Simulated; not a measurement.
Cl started on a S site in rocksalt CaS, 64 atoms, charge +1

These are results of DFT, HSE06, PAW, plane waves (unnamed code), not measurements.

Input file:

```yaml
crystal:
  lattice:
    - [11.266438, 0.000000, 0.000000]
    - [0.000000, 11.266438, 0.000000]
    - [0.000000, 0.000000, 11.266438]
  atoms:
    - { symbol: S, position: [0.249727, 0.999989, 0.000031] }
    - { symbol: S, position: [0.249723, 0.999997, 0.500031] }
    - { symbol: S, position: [0.249723, 0.499989, 0.000027] }
    - { symbol: S, position: [0.749729, 0.999985, 0.000038] }
    - { symbol: S, position: [0.749723, 0.999983, 0.500034] }
    - { symbol: S, position: [0.749723, 0.499985, 0.000028] }
    - { symbol: S, position: [0.749712, 0.499983, 0.500025] }
    - { symbol: S, position: [0.000166, 0.250431, 0.000017] }
    - { symbol: S, position: [0.001625, 0.251889, 0.500008] }
    - { symbol: S, position: [0.000194, 0.749517, 0.000039] }
    - { symbol: S, position: [0.001671, 0.748035, 0.500038] }
    - { symbol: S, position: [0.499254, 0.250457, 0.000037] }
    - { symbol: S, position: [0.497775, 0.251937, 0.500036] }
    - { symbol: S, position: [0.499283, 0.749546, 0.000065] }
    - { symbol: S, position: [0.497820, 0.748084, 0.500069] }
    - { symbol: S, position: [0.000167, 0.999961, 0.250480] }
    - { symbol: S, position: [0.000192, 0.999984, 0.749566] }
    - { symbol: S, position: [0.001628, 0.499956, 0.251936] }
    - { symbol: S, position: [0.001667, 0.499984, 0.748082] }
    - { symbol: S, position: [0.499252, 0.999984, 0.250505] }
    - { symbol: S, position: [0.499282, 0.000014, 0.749594] }
    - { symbol: S, position: [0.497780, 0.499986, 0.251973] }
    - { symbol: S, position: [0.497817, 0.500019, 0.748123] }
    - { symbol: S, position: [0.249690, 0.251887, 0.251931] }
    - { symbol: S, position: [0.249723, 0.251937, 0.748084] }
    - { symbol: S, position: [0.249724, 0.748040, 0.251974] }
    - { symbol: S, position: [0.249753, 0.748086, 0.748129] }
    - { symbol: S, position: [0.749700, 0.250426, 0.250474] }
    - { symbol: S, position: [0.749723, 0.250450, 0.749563] }
    - { symbol: S, position: [0.749725, 0.749511, 0.250504] }
    - { symbol: S, position: [0.749747, 0.749543, 0.749592] }
    - { symbol: Cl, position: [0.249710, 0.499998, 0.500039] }
    - { symbol: Ca, position: [0.999217, 0.999970, 0.000018] }
    - { symbol: Ca, position: [0.998506, 0.999954, 0.500018] }
    - { symbol: Ca, position: [0.998505, 0.499969, 0.999999] }
    - { symbol: Ca, position: [0.991132, 0.499937, 0.499987] }
    - { symbol: Ca, position: [0.500239, 0.000003, 0.000052] }
    - { symbol: Ca, position: [0.500940, 0.000009, 0.500048] }
    - { symbol: Ca, position: [0.500941, 0.500003, 0.000048] }
    - { symbol: Ca, position: [0.508292, 0.500029, 0.500065] }
    - { symbol: Ca, position: [0.249705, 0.248771, 0.000000] }
    - { symbol: Ca, position: [0.249678, 0.241401, 0.499986] }
    - { symbol: Ca, position: [0.249740, 0.751204, 0.000043] }
    - { symbol: Ca, position: [0.249768, 0.758576, 0.500068] }
    - { symbol: Ca, position: [0.749707, 0.249477, 0.000015] }
    - { symbol: Ca, position: [0.749695, 0.248769, 0.500013] }
    - { symbol: Ca, position: [0.749740, 0.750493, 0.000050] }
    - { symbol: Ca, position: [0.749745, 0.751198, 0.500047] }
    - { symbol: Ca, position: [0.249705, 0.999958, 0.248811] }
    - { symbol: Ca, position: [0.249742, 0.000007, 0.751249] }
    - { symbol: Ca, position: [0.249681, 0.499942, 0.241436] }
    - { symbol: Ca, position: [0.249763, 0.500028, 0.758610] }
    - { symbol: Ca, position: [0.749708, 0.999966, 0.249525] }
    - { symbol: Ca, position: [0.749739, 0.999999, 0.750543] }
    - { symbol: Ca, position: [0.749702, 0.499966, 0.248813] }
    - { symbol: Ca, position: [0.749743, 0.499999, 0.751242] }
    - { symbol: Ca, position: [0.999296, 0.249557, 0.249610] }
    - { symbol: Ca, position: [0.999342, 0.249601, 0.750389] }
    - { symbol: Ca, position: [0.999347, 0.750333, 0.249658] }
    - { symbol: Ca, position: [0.999372, 0.750364, 0.750416] }
    - { symbol: Ca, position: [0.500070, 0.249605, 0.249655] }
    - { symbol: Ca, position: [0.500105, 0.249639, 0.750415] }
    - { symbol: Ca, position: [0.500105, 0.750363, 0.249687] }
    - { symbol: Ca, position: [0.500154, 0.750419, 0.750470] }
  symmetry: { detect: false }
kpoints:
  mp_grid: { grid: [1, 1, 1], shift: [0.25, 0.25, 0.25] }
hamiltonian:
  xc: hse06
total_charge: 1
scf:
  occupations: { method: fermi_dirac, width: 0.01 }
output:
  forces: true
  eigenvalues: true
  populations: true
  charged_corrections: { epsilon: 9.3 }
  eigenstates: { kpoints: [[0.25, 0.25, 0.25]], e_range: [-6.0, 6.0], localisation: true }
```

Started with:

```sh
dft run in.yaml --threads 8 --pin off --max-ram 17100MiB --runs-dir r --events-out ev --progress --plain
```

The program printed, less machine lines and repeats, with […] for rows cut from tables:

```
Pseudopotentials: kind: paw
Functional definition: HSE06
  parameter a = 0.25
  parameter omega = 0.11/bohr
  exchange = pbe_x - a*pbe_x_sr(omega) + a*exact_x_sr(omega)
  correlation = pbe_c
Crystal: 64 atoms, lattice volume = 1430.079 Å³
Basis set: ecut = 420 eV, 28017 PW (Γ), exchange–correlation on 160×160×160 points (8 copies of the dense FFT grid, shifted against one another)
Bands: 320, of which v1, the nominal top of the filled ones, is band 256 counted from 1 (255 counted from 0)
Symmetry: 1 space group operations
k-points: 1
Non-local potential: S, projectors of the file, l = 0: 2, l = 1: 2, l = 2: 2
Non-local potential: Cl, projectors of the file, l = 0: 2, l = 1: 2, l = 2: 2
Non-local potential: Ca, projectors of the file, l = 0: 3, l = 1: 2, l = 2: 2
PAW form: soft (Blöchl's): semilocal exchange-correlation on the pseudo side does not see the compensation charge
PAW frozen core: S, regenerated for the run's functional, and the local potential with it (the file was generated under x = pbe(κ = 0.804, μ = 0.2195149727645171), c = pbe(β = 0.06672455060314922))
PAW frozen core: Cl, regenerated for the run's functional, and the local potential with it (the file was generated under x = pbe(κ = 0.804, μ = 0.2195149727645171), c = pbe(β = 0.06672455060314922))
PAW frozen core: Ca, regenerated for the run's functional, and the local potential with it (the file was generated under x = pbe(κ = 0.804, μ = 0.2195149727645171), c = pbe(β = 0.06672455060314922))
PAW one-centre angular grid: S, 110 points (default); XC on 64 Gauss nodes
PAW one-centre angular grid: Cl, 110 points (default); XC on 64 Gauss nodes
PAW one-centre angular grid: Ca, 110 points (default); XC on 64 Gauss nodes
Initial density: superposition of atomic densities (neutral atoms scaled as one to the charged cell's electrons: chi_scale 0, normalization atom), corrected by the library's trained network
Initial wavefunctions: pseudopotential atomic-orbital guess
Functional: x = pbe(κ = 0.804, μ = 0.2195149727645171), c = pbe(β = 0.06672455060314922), warm-up for x = pbe(κ = 0.804, μ = 0.2195149727645171) + 0.25 (exact − pbe) at short range (hse, ω = 0.20786987370883472 Å⁻¹), c = pbe(β = 0.06672455060314922); HSE06 as pw.x's `hse` composes it (authors' and Libxc's form: `xc: wpbeh`)
SCF iter   1: F=—  HF=-87329.355463 eV  |F-HF|=—  |Δ(HF+E_count)|=         —  Δρ=2.16e-3  dr2=8.15e-2  ethr=1.77e-3  ⟨swp⟩=20.0  Hψ=2084  notcnv=21
preconditioner: auto → none  [insulator: Δε(μ)=2.966 eV  Ē_g=15.623 eV  σ=0.010 eV  W_gap=1.00  n_scr=256 (ndim 8)  ℏωp=20.8 eV  f_vac=0.000  D(μ)=0.00/eV (n_scr^D=0)]
SCF iter   2: F=—  HF=-87329.384960 eV  |F-HF|=—  |Δ(HF+E_count)|=   2.95e-2  Δρ=7.18e-4  dr2=1.30e-2  ethr=1.59e-5  ⟨swp⟩=20.0  Hψ=1381  notcnv=0  defer=17
SCF iter   3: F=—  HF=-87329.382877 eV  |F-HF|=—  |Δ(HF+E_count)|=   2.08e-3  Δρ=2.44e-4  dr2=2.65e-3  ethr=2.54e-6  ⟨swp⟩=11.0  Hψ=1115  notcnv=0  defer=17
SCF iter   4: F=—  HF=-87329.383024 eV  |F-HF|=—  |Δ(HF+E_count)|=   1.48e-4  Δρ=1.47e-4  dr2=1.59e-3  ethr=5.18e-7  ⟨swp⟩=7.0  Hψ=1010  notcnv=0  defer=20
SCF iter   5: F=-87329.382668 eV  HF=-87329.382784 eV  |F-HF|=1.16e-4  |Δ(HF+E_count)|=   2.41e-4  Δρ=6.73e-5  dr2=1.99e-4  ethr=3.10e-7  ⟨swp⟩=5.0  Hψ=706  notcnv=0  defer=16
SCF 1 stopped early in 5 iterations: F = -87329.382668 eV  dr2 = 1.99e-4
  greatest PAW one-centre occupation: 0.995 electrons in one spin orbital (limit 2), on the Ca atom at site 39 (counted from 0), in its partial waves of l = 0
Initial density: handed on by an earlier stage of this run
Initial wavefunctions: those handed on with the density
Functional: x = pbe(κ = 0.804, μ = 0.2195149727645171) + 0.25 (exact − pbe) at short range (hse, ω = 0.20786987370883472 Å⁻¹), c = pbe(β = 0.06672455060314922); HSE06 as pw.x's `hse` composes it (authors' and Libxc's form: `xc: wpbeh`)
Exchange kernel: α = 0.2500, screened, ω = 0.2079 Å⁻¹, Wigner–Seitz truncation, v(0) = 957.4216 eV·Å³, q-mesh 1×1×1, nearest image of the exchange supercell L = 11.27 Å, pair-density grid 48×48×48, without the augmentation charges, whose exchange is taken in its separable form (sized by the pseudopotential files, 80×80×80 at the most)
Frozen-core exchange: fock
SCF iter   1: F=—  HF=-87378.974968 eV  |F-HF|=—  |Δ(HF+E_count)|=         —  Δρ=3.75e-3  dr2=3.31e-1  ethr=3.89e-7  ⟨swp⟩=15.0  Hψ=2144  notcnv=0
preconditioner: auto → none  [insulator: Δε(μ)=4.162 eV  Ē_g=10.329 eV  σ=0.010 eV  W_gap=1.00  n_scr=256 (ndim 8)  ℏωp=15.6 eV  f_vac=0.000  D(μ)=0.00/eV (n_scr^D=0)]
SCF iter   2: F=—  HF=-87378.836282 eV  |F-HF|=—  |Δ(HF+E_count)|=   1.39e-1  Δρ=1.61e-3  dr2=3.85e-2  ethr=3.89e-7  ⟨swp⟩=9.0  Hψ=1448  notcnv=0
SCF iter   3: F=—  HF=-87379.020584 eV  |F-HF|=—  |Δ(HF+E_count)|=   1.84e-1  Δρ=9.70e-4  dr2=1.85e-2  ethr=3.89e-7  ⟨swp⟩=9.0  Hψ=1322  notcnv=0  defer=5
SCF iter   4: F=—  HF=-87379.013282 eV  |F-HF|=—  |Δ(HF+E_count)|=   7.30e-3  Δρ=2.70e-4  dr2=1.06e-3  ethr=3.89e-7  ⟨swp⟩=6.0  Hψ=1153  notcnv=0
SCF iter   5: F=—  HF=-87379.013277 eV  |F-HF|=—  |Δ(HF+E_count)|=   5.47e-6  Δρ=8.54e-5  dr2=1.00e-3  ethr=1.61e-7  ⟨swp⟩=5.0  Hψ=819  notcnv=0
iter 6 solved again at ethr=9.70e-10 eV; its pass at ethr=1.51e-7 eV (dr2=4.97e-6 eV) is discarded
SCF iter   6: F=—  HF=-87379.013076 eV  |F-HF|=—  |Δ(HF+E_count)|=   2.01e-4  Δρ=2.20e-5  dr2=4.12e-4  ethr=9.70e-10  ⟨swp⟩=4.0  Hψ=1803  notcnv=0
eigensolver tolerance schedule: the retry pair's looser diagonalisation over-reported the residual by 0.38 of it (diagonalisation noise at 0.38 of the residual, at the tolerance the schedule requests for it); recorded, not acted on — ethr = c·dr2/N_el stays at c = 1.0e-1
SCF iter   7: F=—  HF=-87379.018533 eV  |F-HF|=—  |Δ(HF+E_count)|=   5.46e-3  Δρ=1.32e-4  dr2=5.08e-4  ethr=7.03e-10  ⟨swp⟩=12.0  Hψ=1602  notcnv=0
SCF iter   8: F=-87379.018423 eV  HF=-87379.018337 eV  |F-HF|=8.60e-5  |Δ(HF+E_count)|=   1.96e-4  Δρ=2.15e-5  dr2=1.06e-5  ethr=7.03e-10  ⟨swp⟩=6.0  Hψ=1260  notcnv=0
SCF 2 stopped early in 8 iterations: F = -87379.018423 eV  dr2 = 1.06e-5
  Residual-converged pass: ⟨swp⟩=3.0  Hψ=672  notcnv=0  max |occ|·‖R‖ = 6.5e-6 eV (tolerance 6.7e-6 eV)  dr2=1.06e-5  dr2_onsite=4.40e-7  max |Δocc| = 0.0e0
  greatest PAW one-centre occupation: 0.996 electrons in one spin orbital (limit 2), on the Ca atom at site 39 (counted from 0), in its partial waves of l = 0
hybrid outer 1: dexx = +2.242e-1 eV, tail = 1.55e-4 eV
SCF iter   1: F=—  HF=-87379.017917 eV  |F-HF|=—  |Δ(HF+E_count)|=         —  Δρ=1.62e-5  dr2=3.33e-6  ethr=1.51e-7  ⟨swp⟩=11.0  Hψ=985  notcnv=0
preconditioner: auto → none  [insulator: Δε(μ)=4.095 eV  Ē_g=10.237 eV  σ=0.010 eV  W_gap=1.00  n_scr=256 (ndim 8)  ℏωp=15.6 eV  f_vac=0.000  D(μ)=0.00/eV (n_scr^D=0)]
SCF iter   2: F=—  HF=-87379.017927 eV  |F-HF|=—  |Δ(HF+E_count)|=   9.59e-6  Δρ=1.54e-5  dr2=5.32e-6  ethr=5.55e-10  ⟨swp⟩=6.0  Hψ=1033  notcnv=0  defer=10
SCF iter   3: F=—  HF=-87379.017925 eV  |F-HF|=—  |Δ(HF+E_count)|=   2.19e-6  Δρ=3.75e-6  dr2=3.35e-7  ethr=5.55e-10  ⟨swp⟩=4.0  Hψ=742  notcnv=0
SCF iter   4: F=-87379.017926 eV  HF=-87379.017926 eV  |F-HF|=2.67e-8  |Δ(HF+E_count)|=   1.25e-6  Δρ=1.07e-6  dr2=3.71e-8  ethr=1.45e-11  ⟨swp⟩=8.0  Hψ=1219  notcnv=0  defer=18
SCF 3 converged in 4 iterations: F = -87379.017926 eV  dr2 = 3.71e-8
  Residual-converged pass: ⟨swp⟩=3.0  Hψ=636  notcnv=0  max |occ|·‖R‖ = 2.0e-6 eV (tolerance 2.5e-6 eV)  dr2=3.88e-8  dr2_onsite=6.40e-10  max |Δocc| = 0.0e0
  greatest PAW one-centre occupation: 0.996 electrons in one spin orbital (limit 2), on the Ca atom at site 35 (counted from 0), in its partial waves of l = 0
hybrid outer 2: dexx = +7.413e-6 eV, tail = 9.04e-8 eV, Δε = 1.00e-3 eV (about 2.72e-5 eV left of the loop's levels), ΔF = 1.81e-3 eV/Å (tail 5.20e-4)
NSCF: frozen V_eff on 1 k-points
hybrid SCF converged: 2 outer / 12 inner (+5 warm-up), last move |dexx| = 7.41e-6 eV, tail = 9.04e-8 eV
Stability not checked: this state was not tested for a lower state beside it, because the functional holds exact exchange (a hybrid, or Hartree-Fock), whose exchange loop this test does not read (fock_operator; see scf.lower_state_search)
Free energy (F): -87379.017927 eV
Harris-Foulkes:  -87379.017927 eV  (|F-HF|=2.67e-8)
Internal energy: -87379.017927 eV  (E = F + TS)
E sigma→0 (E₀):  -87379.017927 eV
Fermi energy:    7.490366 eV
--- Per-component energies (eV) ---
  E_band       = -5035.654229
  E_kinetic    = 12435.378408
  E_local      = -25927.046642  (includes V_loc(G=0)·N_el)
  E_nonlocal   = 2919.663538
  E_hartree    = 8503.813793
  E_xc         = -6057.963967
  E_vxc        = -6677.878172  (∫ρ·V_xc dr)
  E_exx        = -1290.547594  (= α·E_x^exact, valence–valence)
  E_paw        = -47003.411525  (= ΣΔE_a)
  E_vpaw       = -2212.309103  (= ΣTr[D̂ρ^β])
  E_aug_tail   = -0.000068  (compensation charges beyond the density's cutoff)
  E_ewald      = -30951.027717
  E_core_change = -7.876165  (= ΣΔE_core)
  E_smearing   = -0.000000  (= −TS)
  E_closure    = 0.000013  (closes the sum)
  E_deformation_potential = 14.868412  (in the stress; not in F)
  Σ components = -87379.017927   (vs F -87379.017927, Δ=1.46e-11)
--- Forces (eV/Å), atoms counted from 1 ---
  atom   1  S     -0.00009611    -0.00014246    -0.00010292
  atom   2  S      0.00000363    -0.00087729     0.00004760
  atom   3  S     -0.00000438    -0.00005746    -0.00025495
  atom   4  S     -0.00016520    -0.00002173    -0.00027602
  atom   5  S     -0.00002918     0.00000455    -0.00000672
  atom   6  S      0.00001398     0.00001466    -0.00005287
  atom   7  S      0.00026544     0.00007720     0.00027832
  atom   8  S      0.00191339     0.00176914    -0.00051220
  atom   9  S      0.00823956     0.00811971    -0.00020650
  atom  10  S      0.00190128    -0.00196562    -0.00032795
  atom  11  S      0.00813455    -0.00815058    -0.00015145
  atom  12  S     -0.00193555     0.00188904    -0.00025792
  atom  13  S     -0.00834665     0.00796675    -0.00019092
  atom  14  S     -0.00201706    -0.00204726    -0.00031770
  atom  15  S     -0.00844348    -0.00833261    -0.00008043
  atom  16  S      0.00189838    -0.00020619     0.00178118
  atom  17  S      0.00203325    -0.00005094    -0.00192222
  atom  18  S      0.00831383    -0.00020304     0.00815114
  atom  19  S      0.00813222    -0.00000053    -0.00810600
  atom  20  S     -0.00178459     0.00002872     0.00185523
  atom  21  S     -0.00196676    -0.00007271    -0.00206421
  atom  22  S     -0.00856041    -0.00006381     0.00826307
  atom  23  S     -0.00829561     0.00011959    -0.00820284
  atom  24  S      0.00007035     0.00850257     0.00844582
  atom  25  S     -0.00003113     0.00789234    -0.00823602
  atom  26  S      0.00007013    -0.00833818     0.00826328
  atom  27  S      0.00016064    -0.00843623    -0.00857499
  atom  28  S     -0.00019264     0.00192036     0.00198250
  atom  29  S      0.00001010     0.00213904    -0.00193110
  atom  30  S      0.00001476    -0.00174145     0.00185732
  atom  31  S      0.00010469    -0.00206286    -0.00201791
  atom  32  Cl     0.00029051    -0.00034249    -0.00044903
  atom  33  Ca    -0.00000718    -0.00001196     0.00016234
  atom  34  Ca     0.00154207     0.00049314     0.00017294
  atom  35  Ca     0.00162793     0.00020686     0.00057516
  atom  36  Ca    -0.00284199     0.00085899     0.00070965
  atom  37  Ca    -0.00022499     0.00004239     0.00000747
  atom  38  Ca    -0.00157567     0.00004365     0.00013345
  atom  39  Ca    -0.00163627    -0.00005385     0.00012417
  atom  40  Ca     0.00328329    -0.00048464    -0.00019932
  atom  41  Ca     0.00021108     0.00154812     0.00044677
  atom  42  Ca     0.00056598    -0.00243311     0.00075504
  atom  43  Ca    -0.00006883    -0.00150974     0.00055705
  atom  44  Ca    -0.00076153     0.00286392    -0.00024468
  atom  45  Ca     0.00005712    -0.00006428     0.00018201
  atom  46  Ca     0.00026625     0.00144348     0.00024051
  atom  47  Ca     0.00011767     0.00004796     0.00006108
  atom  48  Ca    -0.00002822    -0.00149056     0.00012777
  atom  49  Ca     0.00015633     0.00032453     0.00167283
  atom  50  Ca    -0.00020261     0.00023353    -0.00161481
  atom  51  Ca     0.00053472     0.00068512    -0.00242184
  atom  52  Ca    -0.00057910    -0.00041694     0.00298381
  atom  53  Ca     0.00005081     0.00006453     0.00006415
  atom  54  Ca     0.00004952     0.00002303     0.00002015
  atom  55  Ca     0.00004885     0.00010670     0.00147891
  atom  56  Ca    -0.00006661     0.00001114    -0.00149337
  atom  57  Ca    -0.00303048    -0.00295664    -0.00301669
  atom  58  Ca    -0.00323552    -0.00312781     0.00327218
  atom  59  Ca    -0.00343559     0.00356891    -0.00345628
  atom  60  Ca    -0.00350779     0.00330773     0.00326019
  atom  61  Ca     0.00364171    -0.00329010    -0.00338233
  atom  62  Ca     0.00311645    -0.00357189     0.00323118
  atom  63  Ca     0.00322602     0.00341688    -0.00361733
  atom  64  Ca     0.00281655     0.00275709     0.00260660
  max |Σ_I F_I| component: 1.88e-4 eV/Å
--- Charged-cell corrections in eV (Makov–Payne, q = +1.000 e, ε = 9.300) ---
  F (periodic)     = -87379.017927  (uncorrected; the corrections below are reported, never added to it)
  E_corr1          = +0.194965  (monopole, q²α_M/2εL)
  F Makov-Payne    = -87378.822961  (F + E_corr1; no measured alignment; for a localised charge, not one spread in a band: unchecked)
--- Band table (eV) ---
  k-point 0: bands = ["-36.5946", "-36.5914", "-36.5914", "-36.5913", "-36.5898", "-36.5898", "-36.3582", "-36.3567", "-36.3566", "-36.3548", "-36.3547", "-36.3544", "-36.3529", "-36.3527", "-36.3526", "-36.3510", "-36.3510", "-36.3497", "-36.2814", "-36.2802", "-36.2801", "-36.2800", "-36.2798", "-36.2797", "-36.2797", "-36.2795", "-36.2697", "-36.2661", "-36.2660", "-36.2660", "-36.2641", "-36.2 …
--- Löwdin populations: 64 sites ---
  site symbol       q [e]
     0      S      7.3258
     1      S      7.3245
     2      S      7.3245
     3      S      7.3257
     4      S      7.3258
     5      S      7.3258
     6      S      7.3245
     7      S      7.3260
     8      S      7.3268
     9      S      7.3260
    10      S      7.3267
    11      S      7.3260
    12      S      7.3267
    13      S      7.3260
    14      S      7.3268
    15      S      7.3260
    16      S      7.3260
    17      S      7.3268
    18      S      7.3267
    19      S      7.3260
    20      S      7.3260
    21      S      7.3267
    22      S      7.3268
    23      S      7.3268
    24      S      7.3267
    25      S      7.3267
    26      S      7.3268
    27      S      7.3260
    28      S      7.3260
    29      S      7.3260
    30      S      7.3260
    31     Cl      7.6931
    32     Ca      8.4252
    33     Ca      8.4249
    34     Ca      8.4249
    35     Ca      8.4178
    36     Ca      8.4252
    37     Ca      8.4249
    38     Ca      8.4249
    39     Ca      8.4178
    40     Ca      8.4249
    41     Ca      8.4178
    42     Ca      8.4249
    43     Ca      8.4178
    44     Ca      8.4252
    45     Ca      8.4249
    46     Ca      8.4252
    47     Ca      8.4249
    48     Ca      8.4249
    49     Ca      8.4249
    50     Ca      8.4178
    51     Ca      8.4178
    52     Ca      8.4252
    53     Ca      8.4252
    54     Ca      8.4249
    55     Ca      8.4249
    56     Ca      8.4262
    57     Ca      8.4261
    58     Ca      8.4261
    59     Ca      8.4261
    60     Ca      8.4261
    61     Ca      8.4261
    62     Ca      8.4261
    63     Ca      8.4262
  spilling = 0.014905 (of n_electrons = 512.000000)
```

Total energies depend on the potentials used, so only differences within one code and one set of settings carry meaning.

The atoms are those of an earlier PBEsol relaxation. One k point and one spin start were run, so the state needn't be the lowest, and an added charge can sit in a band of the host.

Time: 9.4 min of wall time on 8 threads of a Neoverse-V1 processor, on a host shared with other runs; peak host memory 7.5 GiB.
